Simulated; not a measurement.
**7 guesses for GaP4 and where they end**

Level of theory: DFT PBE, scalar-relativistic, plane waves, PAW. Settings: cutoff 420 eV, Γ-centred meshes spaced at most about 0.3 Å⁻¹, and about 0.25 Å⁻¹ or finer for metals (2π included), Gaussian smearing. No spin polarisation in the final relaxations.

Each guess was relaxed in cell and atoms at zero pressure, within the symmetry of its start. All energies are static (0 K, no zero-point motion). Coordination counts P atoms around Ga (those within 1.25 times the shortest such distance or 1.15 times the sum of covalent radii; the shortest distance is added where it is long for a bond).

```
guess    made from  start group  V start (Å³/atom)  end group  V end (Å³/atom)  coordination at the end  gap on mesh (eV)  E over the lowest end (meV/atom)
    1  random cell       P6/mmm               24.1     P6/mmm             17.3                     Ga 6                 0                               195
    2   Ni4Mo type         I4/m               19.2       I4/m             17.8                     Ga 4                 0                               219
    3  random cell        Pn-3m               20.0      Pn-3m             73.3          Ga 4 from 2.9 Å                 0                               727
    4  random cell         Cmmm               21.0       Cmmm             17.7          Ga 4 from 2.7 Å                 0                                 0
    5  random cell       P4/mmm               20.1     P4/mmm             16.5          Ga 8 from 3.1 Å                 0                                40
    6    SnI4 type        P-43m               24.2          ?                ?                        ?                 ?                                 ?
    7   Hg4Pt type        Im-3m               18.8      Im-3m             18.6                     Ga 8                 0                               487
```

Guess 6 as it starts:

```yaml
crystal:
  lattice:
    - [4.94741, 0.00000, 0.00000]
    - [0.00000, 4.94741, 0.00000]
    - [0.00000, 0.00000, 4.94741]
  atoms:
    - { symbol: Ga, position: [0.00000, 0.00000, 0.00000] }
    - { symbol: P, position: [0.24378, 0.75622, 0.75622] }
    - { symbol: P, position: [0.75622, 0.24378, 0.75622] }
    - { symbol: P, position: [0.75622, 0.75622, 0.24378] }
    - { symbol: P, position: [0.24378, 0.24378, 0.24378] }
```

**Question.** Predict the end of this guess and its energy over the lowest end.

**Answer.** It ends in space group P-43m (No. 215), with a = 5.103 Å, 26.6 Å³/atom and no gap. It lies 195 meV/atom over the lowest end, above guess 5 and within the noise of guess 1. Counting P atoms around Ga, this end has Ga 4 from 3.1 Å and the lowest (guess 4) has Ga 4 from 2.7 Å. This end holds P–P units of three or more atoms (shortest 2.24 Å); the lowest (guess 4) holds P–P nets (shortest 2.32 Å).

Space group P-43m (No. 215). a = 5.103 Å, b = 5.103 Å, c = 5.103 Å, α = 90.00°, β = 90.00°, γ = 90.00°
```json
{"atom": "Ga", "site": "1a", "symmetry": "-43m", "x": "0.0000", "y": "0.0000", "z": "0.0000"}
{"atom": "P", "site": "4e", "symmetry": ".3m", "x": "0.3451", "y": "0.6549", "z": "0.6549"}
```

The zero of energy is the elements' standard structures at the same level; no fitted shifts are applied. The references include black phosphorus.

**Question.** Is the lowest end bound against the elements?

**Answer.** No: its formation energy is +0.20 eV/atom. The separate elements lie lower, so it is unstable against them.

For metals, differences of a few meV/atom aren't resolved. Weakly bound directions are ill-defined at this level, which has no dispersion term (I4/m), and this can change margins and order among such cells. In Cmmm, P4/mmm, P-43m, P6/mmm, I4/m and others an odd number of electrons in the primitive cell allows no gap without spin; a larger cell or a magnetic state could open one. A magnetic state wasn't ruled out in cells without spin, among them Cmmm, P4/mmm, P-43m, P6/mmm, I4/m and others. The reference form of P is held partly by dispersion forces, which this level lacks. Cells relaxed within their symmetry can be saddle points. A lower structure may well exist outside this small set. Some candidate types were left out of the draw beforehand, so a known form may be missing.

Guess 6 starts with phosphorus tetrahedrally bound around gallium, but relaxation turns this inside out: the P atoms move away from Ga and close up into P4 tetrahedra like those of white phosphorus. The P–P distance of 2.24 Å is that of a normal single bond, whereas Ga–P contacts from 3.1 Å are far too long for ordinary covalent bonds. Each P atom thus gets its three bonds from other P atoms, leaving Ga largely as a weakly bound guest. The lowest end also favours P–P bonding, but in nets, which probably avoid much of the angular strain of the tetrahedra; its different Ga–P contacts may contribute to the energy difference as well. Dense packing alone doesn't explain the ranking, since guess 5 is more compact than guess 4 yet lies higher.

The positive formation energy fits this poor use of Ga–P bonding. Zincblende GaP, where both elements complete their octets, is bound against the elements, so decomposition into GaP and phosphorus should be even more favourable than decomposition into the elements.

Time and hardware: 7 of the runs behind this (PBE cell relaxation; inputs of 5 to 10 atoms) took 27 to 86 s of wall time each (median 56 s), on one thread of Arm Neoverse V1. Launch command: `dft run input.yaml --threads 1 --pin off --max-ram 2560MiB --backend cpu --events-out ev --progress --plain --runs-dir out`. The hosts were shared, so the times are rough. The program was a development build.
